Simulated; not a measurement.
The elements of this relaxed trial crystal are hidden behind letters.

```
lattice vectors (Å)
  -1.6372    1.6372    6.8577
   1.6372   -1.6372    6.8577
   1.6372    1.6372   -6.8577
fractional positions
X 0.6663 0.6663 0.0000
X 0.3337 0.3337 0.0000
Z 0.0000 0.0000 0.0000
Q 0.5845 0.0845 0.5000
Q 0.2500 0.7500 0.5000
Q 0.9155 0.4155 0.5000
```

These are results of DFT PBE, scalar-relativistic, plane waves, PAW, not measurements. Cutoff 420 eV, Γ-centred 12×12×12 mesh (6-atom cell), Gaussian smearing of 0.02 eV, no spin polarisation.

```
Space group                                 : I-4m2 (No. 119)
Conventional cell                           : a = 3.274 Å, c = 13.715 Å
Volume per atom                             : 12.25 Å³
Density                                     : 3.66 g/cm³
Energy over the elements                    : −2.204 eV/atom
Gap on the 12×12×12 mesh of the 6-atom cell : 2.24 eV
```

Energies are uncorrected and count from the elements' standard states at the same level.

Q: X is an s-block element of period 3, Z is a d-block element of period 4 and Q is a p-block element of period 2. Which elements are they?

A: X = Mg, Z = Zn, Q = O, so the formula is Mg2ZnO3. Density times volume gives a mean mass of 3.66 × 12.25/1.6605 = 27.0 u per atom, and this set has 27.0 u. Mg is surrounded by 4 O at 1.98–2.00 Å; Zn has 4 O at 2.01 Å; O on a site of symmetry 2mm has 2 Mg at 1.98 Å and 2 Zn at 2.01 Å; 1 more site not described. Other sets within the hints have nearly the same mass, so mass alone doesn't settle it; this one was computed.

Kohn–Sham gaps at this level usually fall short of measured ones. A structure relaxed within its symmetry needn't be a true minimum. Another cell of Mg2ZnO3 relaxed alike, in Immm, lies 16 meV/atom lower, so this cell isn't the stable form at this level.

Wall time of the runs with 6 atoms in the input, where recorded: PBE single point, 5.7 s; PBE cell relaxation (2 runs), 32 s to 2.8 min each. They ran on one thread of Intel Xeon 6975P-C (Granite Rapids). Launch command: `dft run input.yaml --threads 1 --pin off --max-ram 2560MiB --backend cpu --events-out ev --progress --plain --runs-dir out`. The times give a sense of scale, and aren't a controlled comparison. The hosts were shared, so the times are rough. The program was a development build.
